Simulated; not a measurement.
**LaCuSeO, relaxation**

Launch command:

```bash
dft run input.yaml --threads 2 --pin off --max-ram 4096MiB --backend cpu --events-out ev --progress --plain --runs-dir out
```

The input file (plane waves):

```yaml
crystal:
  lattice:
    - [3.915448, 0.032413, 0.058027]
    - [0.032413, 4.059426, 0.021599]
    - [0.125518, 0.046721, 9.18479]
  atoms:
    - { symbol: Cu, position: [0.269456, 0.694288, 0.504672] }
    - { symbol: Cu, position: [0.776195, 0.229392, 0.496741] }
    - { symbol: La, position: [0.27593, 0.175732, 0.135958] }
    - { symbol: La, position: [0.728922, 0.774117, 0.855645] }
    - { symbol: Se, position: [0.29643, 0.279788, 0.649665] }
    - { symbol: Se, position: [0.750023, 0.719584, 0.312937] }
    - { symbol: O, position: [0.209411, 0.783282, 0.971753] }
    - { symbol: O, position: [0.748352, 0.316162, 0.9991] }
kpoints:
  mp_grid: { grid: [5, 5, 2], shift: [0.5, 0.0, 0.0] }
magnetization:
  spin_polarized: true
scf:
  occupations: { method: fermi_dirac }
  lower_state_search: "off"
hamiltonian:
  pseudopotentials: { kind: paw }
  xc: r2scan
  hubbard: { projectors: atomic, sites: [{ species: Cu, l: d, u_eff: 3.91 }] }
basis:
  ecutwfc: 500
  fft_grid_basis: typed
relax:
  max_steps: 40
output:
  forces: true
  stress: true
  eigenvalues: true
  populations: true
  elf: true
  write_potential: true
  volumetric_format: npy
  dos:
    e_range: [-12, 8]
    de: 0.05
    projected: { site_lists: { Cu: [Cu], La: [La], O: [O], Se: [Se] } }
  write_density: true
  bader: false
checkpoint:
  read: saved_state
```

Origin of the cell: a strained cell with displaced atoms, so it need not be a known compound.

The smearing width isn't typed, so it takes its default of 0.1 eV.

The saved state is a converged single point of the same cell.

Steps:

| step | ΔF (meV/atom) | max force component (eV/Å) | SCF iterations | step was |
| --- | --- | --- | --- | --- |
| 1 | 0.0 | 1.976 | 9 | accepted |
| 2 | -107.0 | 1.113 | 8 | accepted |
| 3 | -162.6 | 0.631 | 8 | accepted |
| 4 | -167.7 | 0.054 | 6 | accepted |
| 5 | -167.7 | 0.053 | 6 | accepted |
| 6 | -167.8 | 0.008 | 7 | accepted |
| 7 | -167.8 | 0.008 | 2 | accepted |

Before:

Space group P1 (No. 1); the run's cell has a = 3.916 Å, b = 4.060 Å, c = 9.186 Å, α = 89.40°, β = 88.37°, γ = 89.06°. Shortest distances: Cu–Se 2.14 Å, La–O 2.19 Å, O–O 2.64 Å, Cu–Cu 2.72 Å, La–Se 3.08 Å, O–Se 3.33 Å.

After:

Space group P-1 (No. 2); the run's cell has a = 3.916 Å, b = 4.060 Å, c = 9.186 Å, α = 89.40°, β = 88.37°, γ = 89.06°. Shortest distances: La–O 2.34 Å, Cu–Se 2.50 Å, Cu–Cu 2.72 Å, O–O 2.79 Å, La–Se 3.29 Å, O–Se 3.56 Å.

```
CELL_PARAMETERS angstrom
3.91545 0.03241 0.05803
0.03241 4.05943 0.02160
0.12552 0.04672 9.18479
ATOMIC_POSITIONS crystal
Cu 0.24459 0.74840 0.49264
Cu 0.76908 0.24433 0.48898
La 0.24963 0.24414 0.12963
La 0.76404 0.74917 0.85200
Se 0.25999 0.24621 0.65919
Se 0.75370 0.74681 0.32242
O 0.25634 0.74680 0.99282
O 0.75734 0.24649 0.98881
```

```
Free energy lowered by  : 167.8 meV/atom
Final pressure          : 0.87 GPa
Relaxation steps listed : 7
Gap on the mesh         : 2.49 eV
```

Caveats: no spin-orbit coupling, though heavy elements are present; spin is on but no moment was typed; the SCF threshold is looser than advised for a stress.

The run took 2.1 min on 2 threads of Intel(R) Xeon(R) 6975P-C (Granite Rapids) (shared host), peak memory 1.4 GiB, from a saved density.
